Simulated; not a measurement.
# NaNiO2 (R-3m): notebook

One crystal, NaNiO2, is run at these levels: LDA+U, PBEsol+U; tasks: single point.

Everything below comes from runs of the program. Logs are shortened: lines on timing, memory, paths and dates and some standing lists are left out, and cuts for length are marked.

### 1 The cell of the first run

The structure is trigonal, space group R-3m (No. 166). The conventional cell has a = 2.982 Å, b = 2.982 Å, c = 16.236 Å, α = 90.00°, β = 90.00°, γ = 120.00°. Na (site symmetry -3m) is surrounded by 6 O at 2.37 Å. Around Ni (site symmetry -3m) lie 6 O at 2.03 Å. O (site symmetry 3m) has 3 Ni at 2.03 Å as nearest neighbours.

Measurements of this composition are mostly on another form, of space group No. 12.

### 2 Single point, LDA+U, collinear spin, antiferromagnetic start (another cell of the same crystal, with 8 atoms)

Contents of input.yaml:

```yaml
crystal:
  lattice:
    - [-1.49075519, -0.86068791, 10.8240204]
    - [1.49075519, -0.86068791, 10.8240204]
    - [0.0, 1.72137582, 10.8240204]
  atoms:
    - { symbol: Na, position: [0.25, 0.25, 0.25] }
    - { symbol: Na, position: [0.75, 0.75, 0.75] }
    - { symbol: Ni, position: [0.0, 0.0, 0.0], spin: 1.0 }
    - { symbol: Ni, position: [0.5, 0.5, 0.5], spin: -1.0 }
    - { symbol: O, position: [0.13335, 0.13335, 0.13335] }
    - { symbol: O, position: [0.63335, 0.63335, 0.63335] }
    - { symbol: O, position: [0.36665, 0.36665, 0.36665] }
    - { symbol: O, position: [0.86665, 0.86665, 0.86665] }
hamiltonian:
  xc: lda
  pseudopotentials: { kind: paw }
  hubbard: { sites: [{ species: Ni, l: d, u_eff: 4.0 }] }
magnetization:
  spin_polarized: true
kpoints:
  mp_grid: { grid: [7, 7, 7] }
scf:
  occupations: { method: gaussian, width: 0.05 }
output:
  forces: true
  stress: true
  eigenvalues: true
```

Potentials or basis: built-in PAW.

On the command line:

```sh
$ dft run input.yaml --threads 4 --pin off --max-ram 11264MiB --backend cpu --events-out ev --progress --plain --runs-dir out
```

Log:

```text
Warning: RAYON_NUM_THREADS=4 ignored (pool sized by the plan → 4); use --threads N
basis.fft_grid_basis auto: the FFT boxes are laid along the combinations [[1, 0, -1], [0, 1, -1], [0, 0, 1]] of the cell's own vectors, 2.982, 2.982 and 10.960 Å long. The dense box has 20×20×75 points. Along the cell's own vectors, as sized, it would have 75×75×75, 14.06 times as many. Of the 12 symmetry operations that the crystal satisfies within crystal.symmetry.tolerance (time reversal apart; of a slab, those that keep its plane) the dense box along the cell's own vectors carries 12, and the one as laid loses 8 of those. basis.fft_grid_basis: typed keeps the cell's own vectors: state it where this run's energies or levels are differenced outside the engine with another run's, or held beside a run that keeps those vectors.
Na: projections on atomic orbitals take those of the free atom [He] 2s2 2p6 3s1, of charge +0.00 (hamiltonian.pseudopotentials.projection_atoms); the dataset's partial waves leave at most 1.8e-8 of an orbital's norm unspanned inside its sphere
Ni: projections on atomic orbitals take those of the free atom [Ne] 3s2 3p6 3d8 4s2, of charge +0.00 (hamiltonian.pseudopotentials.projection_atoms); the dataset's partial waves leave at most 1.6e-6 of an orbital's norm unspanned inside its sphere
O: projections on atomic orbitals take those of the free atom [He] 2s2 2p4, of charge +0.00 (hamiltonian.pseudopotentials.projection_atoms); the dataset's partial waves leave at most 1.9e-8 of an orbital's norm unspanned inside its sphere
Engine: dft, x86_64-unknown-linux-gnu
Pseudopotentials: kind: paw
Pseudopotential: Na, paw, valence charge 9, recommended cutoff 420 eV (normal), Na.paw
Pseudopotential: Ni, paw, valence charge 18, recommended cutoff 420 eV (normal), Ni.paw
Pseudopotential: O, paw, valence charge 6, recommended cutoff 420 eV (normal), O.paw
Functional definition: SPW92
  exchange = slater_x
  correlation = pw_c
Crystal: 8 atoms, lattice volume = 83.328 Å³
Basis set: ecut = 420 eV, 1573 PW (Γ), FFT grids on a1−a3, a2−a3, a3
Bands: 48, of which v1, the nominal top of the filled ones, is band 39 counted from 1 (38 counted from 0)
Symmetry: 12 space group operations
Space group: R-3m (ITA 166), of the structure as read, at distance tolerance 4.4e-5 Å
Magnetic group: BNS 166.102 (UNI 1332), of the structure as read, at distance tolerance 4.4e-5 Å
k-points: 44 of 343
Non-local potential: Na, projectors of the file, l = 0: 3, l = 1: 2, l = 2: 1
Non-local potential: Ni, projectors of the file, l = 0: 3, l = 1: 2, l = 2: 3, l = 3: 1
Non-local potential: O, projectors of the file, l = 0: 2, l = 1: 2, l = 2: 1
PAW form: soft (Blöchl's): semilocal exchange-correlation on the pseudo side does not see the compensation charge
PAW frozen core: Na, regenerated for the run's functional, and the local potential with it (the file was generated under x = pbe(κ = 0.804, μ = 0.2195149727645171), c = pbe(β = 0.06672455060314922))
PAW frozen core: Ni, regenerated for the run's functional, and the local potential with it (the file was generated under x = pbe(κ = 0.804, μ = 0.2195149727645171), c = pbe(β = 0.06672455060314922))
PAW frozen core: O, regenerated for the run's functional, and the local potential with it (the file was generated under x = pbe(κ = 0.804, μ = 0.2195149727645171), c = pbe(β = 0.06672455060314922))
PAW one-centre angular grid: Na, 110 points (default); XC on 64 Gauss nodes
PAW one-centre angular grid: Ni, 590 points (default); XC on 64 Gauss nodes
PAW one-centre angular grid: O, 110 points (default); XC on 64 Gauss nodes
Initial density: superposition of atomic densities (chi_scale 0.1, normalization cell, long waves kept (reshape's long-wave potential 0.13 eV rms))
Starting moments: Σ|m| = 2 μB on 2 of 8 sites
Starting magnetic order: antiferromagnet; a translation exchanges its spin sublattices: spin-degenerate at every k-point
Initial wavefunctions: pseudopotential atomic-orbital guess
Functional: x = slater, c = lda
the translation (0.5, 0.5, 0.5) carries every atom to within crystal.symmetry.tolerance of an atom of its element with the starting moment reversed, but both spin channels are solved: the dense FFT box has an odd point count along it
SCF iter   1: F=—  HF=-16704.837710 eV  |F-HF|=—  |Δ(HF+E_count)|=         —  Δρ=1.77e-1 (↑1.77e-1 ↓1.77e-1)  dr2=7.39e1  dr2_m=2.07e0  M=-0.000 μB ∫|m|=1.175 μB  β_m=0.30  ethr=3.10e-3  ⟨swp⟩=6.0  Hψ=14544  notcnv=0  defer=6
[... 43 lines left out ...]
spin=Collinear: Kerker preconditioning applied to the charge; magnetization (m = ρ↑ − ρ↓) channel mixes plain (no charge-response kernel on spin).
SCF iter   3: F=—  HF=-16696.297911 eV  |F-HF|=—  |Δ(HF+E_count)|=   3.10e-5  Δρ=1.79e-4 (↑1.79e-4 ↓1.61e-4)  dr2=1.85e-4  dr2_m=1.05e-5  M=-0.006 μB ∫|m|=2.692 μB  ethr=1.28e-6  ⟨swp⟩=1.0  Hψ=20000  notcnv=0
SCF iter   4: F=—  HF=-16696.297909 eV  |F-HF|=—  |Δ(HF+E_count)|=   2.46e-6  Δρ=2.48e-5 (↑1.99e-5 ↓2.48e-5)  dr2=2.67e-6  dr2_m=1.41e-7  M=0.001 μB ∫|m|=2.691 μB  ethr=2.66e-7  ⟨swp⟩=1.0  Hψ=20000  notcnv=0
SCF iter   5: F=-16696.297909 eV  HF=-16696.297909 eV  |F-HF|=8.45e-9  |Δ(HF+E_count)|=   4.33e-8  Δρ=1.32e-6 (↑1.32e-6 ↓1.06e-6)  dr2=8.79e-9  dr2_m=5.17e-10  M=-0.000 μB ∫|m|=2.691 μB  ethr=1.28e-10  ⟨swp⟩=1.0  Hψ=20000  notcnv=0
an SCF along what the orbitals of the run's state read of its open shells (or to have them read: on a GPU, or by another smearing), with 8 of the crystal's symmetry operations given up (100 k-points in place of 44), reached no lower state that the run goes on to. This is no proof of a minimum
WARN: an SCF from ferromagnetic starting moments (0.00, 0.00, -1.08, -1.08, 0.00, 0.00, 0.00, 0.00 Bohr magnetons, atom by atom) was not made, by what the run has read of turns of its moments that order reads lower: the deck asks for what bars it, or types moments that do (magnetization.spin_polarized, in the input reference, names some of the keys), or the run goes by scf.lower_state_search: light, the default, which as a rule tries one only behind a close that has lost an order of both signs, or on which an open d or half-filled 4f shell of a PAW file has lost a moment that was set nearer to Hund's than to what is left; or, under a Hubbard U, one that names an f shell that the input leaves bare beside given moments, or a larger moment for a shell of low spin that is given one. standard, with a start from the atoms, tries one behind each close (in a relaxation, ahead of its steps or at their end). To set out from that order, type those moments (crystal.atoms[].spin; where shells were raised to Hund's moment, beside crystal.symmetry.detect: false) under scf.lower_state_search: light. The bands of the close that named these starting moments, or of the one ahead of a search that led to it (under cold or Methfessel-Paxton smearing those of the Gaussian ahead of it) read a cost of -16.81 meV for the turn to them, carried on from a small turn (-16.81 by the pairs of d shells alone)
SCF converged after 26 iterations
Magnetization: 0.0000 μB (39.0000 up, 39.0000 down)
Absolute magnetization: 2.7004 μB (∫|ρ↑−ρ↓|, with the PAW one-centre terms)
Spin contamination: 1.2386 ħ² per cell (⟨S²⟩ above its minimum at these occupations)
Per-site moments (μB) at R_I (Å): [(4.330321562187833e-8, 0.9762385124471988), (4.3303215287891464e-8, 0.9762385124471988), (1.0847608038064525, 0.8386600375462266), (-1.0847572996567747, 0.8386600375462266), (0.062428321230611365, 0.8386600375462266), (-0.062425937303836415, 0.8386600375462266), (-0.062425937303835964, 0.8386600375462266), (0.062428321230611324, 0.8386600375462271)]
Free energy (F): -16696.297909 eV
Harris-Foulkes:  -16696.297909 eV  (|F-HF|=1.32e-9)
Internal energy: -16696.289347 eV  (E = F + TS)
E sigma→0 (E₀):  -16696.293628 eV
Entropy (-TS):   -0.008562 eV (-1.070 meV/atom)
Fermi energy:    8.028993 eV
--- Per-component energies (eV) ---
  E_band       = -1256.897145
  E_kinetic    = 1483.173030
  E_local      = -12696.498310  (includes V_loc(G=0)·N_el)
  E_nonlocal   = 1709.340230
  E_hartree    = 5110.684699
  E_xc         = -530.728832
  E_vxc        = -684.974070  (∫ρ·V_xc dr)
  E_hubbard    = 2.814260  (on-site DFT+U / exact-exchange correction)
  E_vhub       = -27.564929  (the Hubbard potential's part of the band-sum identity)
  E_paw        = -4194.654646  (= ΣΔE_a)
  E_vpaw       = -1261.751423  (= ΣTr[D̂ρ^β])
  E_aug_tail   = 0.011296  (compensation charges beyond the density's cutoff)
  E_ewald      = -7581.968780
  E_core_change = 1.537707  (= ΣΔE_core)
  E_smearing   = -0.008562  (= −TS)
  E_closure    = 0.000000  (closes the sum)
  Σ components = -16696.297909   (vs F -16696.297909, Δ=0.00e0)
--- Forces (eV/Å), atoms counted from 1 ---
  atom   1  Na     0.00000000    -0.00000000     0.00003354
  atom   2  Na    -0.00000000     0.00000000    -0.00003354
  atom   3  Ni    -0.00000000     0.00000000     0.00000000
  atom   4  Ni    -0.00000000     0.00000000     0.00000000
  atom   5  O      0.00000000     0.00000000     1.12999469
  atom   6  O      0.00000000     0.00000000     1.12996591
  atom   7  O     -0.00000000    -0.00000000    -1.12996591
  atom   8  O     -0.00000000    -0.00000000    -1.12999469
  max |Σ_I F_I| component: 5.08e-29 eV/Å
--- Stress (GPa, compression-positive) ---
      -13.724085      -0.000000      -0.000000
       -0.000000     -13.724085       0.000000
       -0.000000      -0.000000     -17.783126
  P = ⅓ Tr σ = -15.0771 GPa (-150.771 kbar)
--- Band table (eV; the first three rows and the last of 88) ---
  k-point 0 ↑: bands = ["-94.9786", "-93.6284", "-55.7910", "-55.7910", "-55.6818", "-54.4493", "-54.4452", "-54.4452", "-41.4273", "-41.4272", "-14.0195", "-14.0015", "-13.8567", "-13.8567", "-13.8567", "-13.8567", "-9.9917", "-9.7691", "-8.8198", "-8.5661", "2.0941", "2.6406", "2.7205", "2.7205", "4.2641", "4.2641", "4.5103", "4.5103", "5.4070", "5.7249", "5.7249", "5.8886", "6.5045", "6.6487", "6.7593", "6.7593", "6.9136", "6.9136", "8.6261", "8.6261", "10.3448", "10.3448", "11.8090", "13.8410", "14.2270", "15.9665", "17.5159", "17.6672"]
  k-point 1 ↑: bands = ["-94.9782", "-93.6280", "-55.7951", "-55.7920", "-55.6813", "-54.4496", "-54.4487", "-54.4463", "-41.4220", "-41.4219", "-13.9942", "-13.9807", "-13.9141", "-13.9132", "-13.8673", "-13.8672", "-9.7918", "-9.6122", "-8.7494", "-8.5563", "2.3659", "2.5917", "2.8341", "2.8615", "3.8068", "4.2387", "4.3914", "4.4197", "5.1724", "5.4189", "5.5584", "5.8910", "6.0796", "6.5471", "6.7721", "6.8321", "6.8816", "6.9668", "8.0021", "8.5268", "9.9567", "10.3008", "12.6936", "14.2735", "15.0137", "16.7625", "17.7451", "18.4217"]
  k-point 2 ↑: bands = ["-94.9775", "-93.6272", "-55.8041", "-55.7943", "-55.6800", "-54.4594", "-54.4488", "-54.4474", "-41.4101", "-41.4101", "-14.0389", "-14.0371", "-13.9380", "-13.9323", "-13.8910", "-13.8910", "-9.3031", "-9.2168", "-8.6060", "-8.5451", "2.4097", "2.9253", "3.0289", "3.0757", "3.2924", "3.5277", "4.1116", "4.3324", "4.8458", "4.9328", "5.1961", "5.8132", "6.0301", "6.3247", "6.3792", "6.5267", "6.6872", "6.7500", "7.5806", "8.4566", "9.7892", "10.2662", "14.3109", "15.0638", "16.4935", "17.8866", "18.1511", "19.8694"]
  k-point 43 ↓: bands = ["-94.9782", "-93.6280", "-55.7951", "-55.7921", "-55.6813", "-54.4496", "-54.4487", "-54.4463", "-41.4220", "-41.4219", "-13.9878", "-13.9872", "-13.9137", "-13.9136", "-13.8673", "-13.8673", "-9.7386", "-9.6797", "-8.6754", "-8.6161", "2.4463", "2.5469", "2.7981", "2.8341", "3.8219", "4.2382", "4.3912", "4.4199", "5.1788", "5.4189", "5.5523", "5.9972", "6.1862", "6.2762", "6.8177", "6.8347", "6.8786", "6.9933", "7.9917", "8.5268", "9.9454", "10.3008", "13.1763", "13.3801", "15.9700", "16.1313", "18.0866", "18.1527"]
Occupation matrices written to <dir>
```

Wall time 26 s (4 threads of AMD EPYC 9R45 (Zen 5), shared host); peak memory 2.5 GiB.

Results:

```
Free energy            : -16696.2979 eV
Pressure               : -15.1 GPa
Largest force          : 1.130 eV/Å
Band gap on the k mesh : none (metal or under the smearing width)
Net moment             : 0.00 μB per cell
Absolute moment        : 2.70 μB per cell
Site moments           : Na +0.00; Ni +1.08, -1.08; O +0.06, -0.06 μB
```

Forces in eV/Å, atoms in the order of the input:
```
Na   0.000  0.000  0.000
Na   0.000  0.000  0.000
Ni   0.000  0.000  0.000
Ni   0.000  0.000  0.000
O    0.000  0.000  1.130
O    0.000  0.000  1.130
O    0.000  0.000 -1.130
O    0.000  0.000 -1.130
```

Levels at points of the mesh, in eV from the Fermi level:
Spin up:
```tsv
k point	band 35	band 36	band 37	band 38	band 39	band 40	band 41	band 42	band 43	band 44
(0.00, 0.00, 0.00)	-1.27	-1.27	-1.12	-1.12	0.60	0.60	2.32	2.32	3.78	5.81
```
Spin down:
| k point | band 36 | band 37 | band 38 | band 39 | band 40 | band 41 | band 42 | band 43 |
| --- | --- | --- | --- | --- | --- | --- | --- | --- |
| (0.00, 0.00, 0.00) | -1.27 | -1.12 | -1.12 | 0.60 | 0.60 | 2.32 | 2.32 | 3.78 |

Eigenvalues of the final occupation matrices:
```csv
site,spin,trace,eigenvalues
site 1,1,4.69,0.86 0.86 0.99 0.99 1.00
site 1,2,3.60,0.31 0.31 0.99 1.00 1.00
site 2,1,3.60,0.31 0.31 0.99 1.00 1.00
site 2,2,4.69,0.86 0.86 0.99 0.99 1.00
```

Caveat: the magnetic or orbital state may not be the lowest; the pressure holds a Pulay correction of +0.8 GPa for the finite cutoff; the PAW data sets come from PBE, with cores solved anew for the run's functional, which leaves a small shift of forces and pressure; forces of over 1 eV/Å show positions far from the minimum, so gaps and moduli don't describe the material at rest.

### 3 Single point, PBEsol+U, collinear spin, ferrimagnetic start (another cell of the same crystal, with 8 atoms)

Edit input.yaml of step 2 so:

```diff
@@ -9,3 +9,3 @@
     - { symbol: Ni, position: [0.0, 0.0, 0.0], spin: 1.0 }
-    - { symbol: Ni, position: [0.5, 0.5, 0.5], spin: -1.0 }
+    - { symbol: Ni, position: [0.5, 0.5, 0.5], spin: -0.5 }
     - { symbol: O, position: [0.13335, 0.13335, 0.13335] }
@@ -15,5 +15,5 @@
 hamiltonian:
-  xc: lda
+  xc: pbesol
   pseudopotentials: { kind: paw }
-  hubbard: { sites: [{ species: Ni, l: d, u_eff: 4.0 }] }
+  hubbard: { sites: [{ species: Ni, l: d, u_eff: 8.0 }] }
 magnetization:
```

Potentials or basis: built-in PAW.

On the command line:

```sh
$ dft run input.yaml --threads 4 --pin off --max-ram 11264MiB --backend cpu --events-out ev --progress --plain --runs-dir out
```

Run time: 16 s. Hardware: 4 threads of AMD EPYC 9R45 (Zen 5), shared host; peak memory 2.5 GiB.

The run converged. Its results:

| Property | Result |
| --- | --- |
| Free energy | -16798.3811 eV |
| Pressure | -2.3 GPa |
| Largest force | 0.234 eV/Å |
| Band gap on the k mesh | none (metal or under the smearing width) |
| Net moment | 0.00 μB per cell |
| Absolute moment | 4.29 μB per cell |
| Site moments | Na +0.00; Ni +1.50, -1.50; O +0.26, -0.26 μB |

Forces on the atoms (eV/Å):
```
Na   0.000  0.000  0.000
Na   0.000  0.000  0.000
Ni   0.000  0.000  0.000
Ni   0.000  0.000  0.000
O    0.000  0.000  0.234
O    0.000  0.000  0.233
O    0.000  0.000 -0.233
O    0.000  0.000 -0.234
```

Stress tensor (GPa, compression positive):
```
-0.97  0.00  0.00
 0.00 -0.97  0.00
 0.00  0.00 -5.02
```

Levels at points of the mesh, in eV from the Fermi level:
Spin up:
```
           k point  band 36  band 37  band 38  band 39  band 40  band 41  band 42  band 43
(0.00, 0.00, 0.00)    -0.87    -0.44    -0.44     0.67     0.67     4.25     4.31     4.31
```
Spin down:
```tsv
k point	band 36	band 37	band 38	band 39	band 40	band 41	band 42	band 43
(0.00, 0.00, 0.00)	-0.87	-0.44	-0.44	0.67	0.67	4.25	4.31	4.31
```

Eigenvalues of the final occupation matrices:
```csv
site,spin,trace,eigenvalues
site 1,1,4.86,0.94 0.94 1.00 1.00 1.00
site 1,2,3.33,0.17 0.17 1.00 1.00 1.00
site 2,1,3.33,0.17 0.17 1.00 1.00 1.00
site 2,2,4.86,0.94 0.94 1.00 1.00 1.00
```

Caveat: the magnetic or orbital state may not be the lowest; the pressure holds a Pulay correction of +0.7 GPa for the finite cutoff; the PAW data sets come from PBE, with cores solved anew for the run's functional, which leaves a small shift of forces and pressure.
